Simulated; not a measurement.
A crystal relaxed with r2SCAN in a plane-wave code has space group P4/mmm (No. 123) and a = 4.371 Å, c = 6.189 Å.

```json
{"atom": "Ge", "site": "1a", "x": "0.0000", "y": "0.0000", "z": "0.0000"}
{"atom": "Te", "site": "1b", "x": "0.0000", "y": "0.0000", "z": "0.5000"}
{"atom": "Xx", "site": "1d", "x": "0.5000", "y": "0.5000", "z": "0.5000"}
{"atom": "Te", "site": "1c", "x": "0.5000", "y": "0.5000", "z": "0.0000"}
```

The r2SCAN gap is indirect, 0.01 eV (X–R (0.90 of the way from X) to R), below the direct gap of 0.03 eV at R. (With 0.02 eV of smearing so small a gap leaves both edges partly filled, and it could close between the points sampled.) Least and direct gap differ so little that the kind isn't settled. With HSE06 the valence top lies at R and the conduction bottom at R–A (0.10 of the way from R), 0.01 eV higher; the smallest vertical gap, at R, is 0.05 eV. (With 0.02 eV of smearing so small a gap leaves both edges partly filled, and it could close between the points sampled.) With PBE the valence top at X–R (0.90 of the way from X) and the conduction bottom at R–A (0.10 of the way from R) reach the same energy, so the least gap is zero; the least direct gap is 0.03 eV. Meshes: r2SCAN 6×6×4, HSE06 4×4×4, PBE 6×6×4.

Q: Which element is Xx?
A. Si
B. Ti
C. Zr
D. Sn

A: D. Xx is Sn: SnGeTe₂, ordered on the rocksalt lattice (P4/mmm) with 4 atoms a cell. Ge is surrounded by 6 Te at 3.09 Å; Te is surrounded by 4 Sn at 3.09 Å and 2 Ge at 3.09 Å; Sn is surrounded by 6 Te at 3.09 Å; Te is surrounded by 4 Ge at 3.09 Å and 2 Sn at 3.09 Å.

(Calculated; spin-unpolarised; the phase may be known or hypothetical.)

Spin-orbit coupling is left out, which matters wherever the heavy atoms make up the band edges.

Where an edge lies off the special points, it is a point of the mesh or the k point where a search put PBE's edge or least direct gap, reused for the other functionals, whose own edges may lie a little apart; PBE's own value is read along its path and can be a few hundredths of an eV high.

The meshes of the hybrids are coarse, so their gaps aren't converged to the digits shown.

Wall-clock times with 4 atoms in the input: PBE band structure, 9 s; r2SCAN single point, 12 s; PBE relaxation, 29 s; r2SCAN relaxation, 45 s; HSE06 single point, 3.2 min. They ran on 2 threads (processor not recorded). Launch command: `dft run input.yaml --threads 2 --pin off --max-ram 2211MiB --backend cpu --events-out ev --progress --plain --runs-dir out`. Each time covers all that its run computed. The program was a development build.
